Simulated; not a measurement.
Two states of CrCdF6

```
CELL_PARAMETERS angstrom
5.30747 0.00000 0.00000
2.48593 -4.62730 0.00000
0.00000 0.00000 20.65801
ATOMIC_POSITIONS crystal
Cd 0.23472 0.18107 0.58854
Cr 0.86664 0.88401 0.47138
F 0.61620 0.13764 0.42028
F 0.17638 0.84623 0.41146
F 0.86626 0.61820 0.42030
F 0.17590 0.56625 0.52231
F 0.59351 0.89493 0.51229
F 0.89583 0.18044 0.51540
```

Level: r2SCAN, dipole correction along c; 500 eV; 4×4×1 Γ-centred mesh; gaussian occupations (width 0.0139 eV); the program, fixed geometry.

State A: Cr2 up (collinear spin). State B: no moments (no spin polarisation).

Problem. Compare the two self-consistent states.

Solution. State A is lower by 96.1 meV an atom at zero smearing.

| state | free energy (meV/atom) | largest moment in a small sphere (μB) | net moment (μB/cell) | gap on mesh (eV) | pressure (GPa) | largest force (eV/Å) |
| --- | --- | --- | --- | --- | --- | --- |
| A | 0.0 | 1.00 | 2.00 | 0.36 | -1.1 | 9.09 |
| B | 96.1 | 0.00 | 0.00 | 0.06 | -1.3 | 8.45 |

Origin: a slab in vacuum, so it need not be a known compound. Caveats: the exchange-correlation potential is rough where the density is thin; atoms or cell far from equilibrium; stress is the mean over slab and vacuum; the k mesh is coarse if the cell is a metal; the gap is not wide against the smearing.

Of two timed runs behind this (inputs of 8 atoms), the shorter took 4.1 min of wall time and the longer 9.1 min, on one thread (processor not recorded). The program was a development build.
